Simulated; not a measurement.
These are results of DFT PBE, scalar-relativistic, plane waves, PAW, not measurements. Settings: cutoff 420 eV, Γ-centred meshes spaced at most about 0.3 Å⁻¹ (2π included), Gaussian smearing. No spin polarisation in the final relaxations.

These are static total energies at zero pressure.

Two relaxed structures of BeH₂:

1.

```xyz
6
Lattice="-2.0201 2.0201 3.0359 2.0201 -2.0201 3.0359 2.0201 2.0201 -3.0359" Properties=species:S:1:pos:R:3 pbc="T T T"
Be    0.0000    2.0201    1.5179
Be    0.0000    0.0000    0.0000
H     1.0100    0.6707   -0.7590
H     1.3494   -1.0100    3.7949
H     0.6707    3.0301    0.7590
H     1.0100    1.3494    2.2769
```

2.

```xyz
6
Lattice="0.0000 3.2539 3.2539 3.2539 0.0000 3.2539 3.2539 3.2539 0.0000" Properties=species:S:1:pos:R:3 pbc="T T T"
Be    3.2539    3.2539    3.2539
Be    4.8809    4.8809    4.8809
H     4.0674    4.0674    4.0674
H     2.4404    2.4404    4.0674
H     2.4404    4.0674    2.4404
H     4.0674    2.4404    2.4404
```

Question: Which is lower in energy, and by how much?

Answer: Cell 1 is lower, by 51 meV/atom. Cell 1 has space group I-42d (No. 122), 8.3 Å³/atom and a gap of 4.75 eV on its mesh; cell 2 has the beta-cristobalite type, space group Fd-3m (No. 227), 11.5 Å³/atom and a gap of 6.72 eV. The denser one is the lower, and pressure would at first widen the difference. In cell 1, Be is surrounded by 4 H at 1.43 Å; around H lie 2 Be at 1.43 Å. In cell 2, around Be lie 4 H at 1.41 Å; H has 2 Be at 1.41 Å. Both come from invented guesses. The part of the Crystallography Open Database at hand lists BeH2 in space group No. 72, which no cell shown has.

Kohn–Sham gaps at this level usually fall short of measured ones. With hydrogen, zero-point motion can shift such differences by 10 meV/atom or more. Cells relaxed within their symmetry can be saddle points. The I-42d cell of BeH2 came from shaking the Fd-3m one.

Of two of the runs behind this (PBE cell relaxation; inputs of 6 atoms), the shorter took 1.3 s of wall time and the longer 5 s, on 4 threads of Intel Xeon Platinum 8259CL (Skylake/Cascade Lake). Launch command: `dft run input.yaml --threads 4 --pin off --max-ram 8192MiB --backend cpu --events-out ev --progress --plain --runs-dir out`. The hosts were shared with other jobs. The program was a development build.
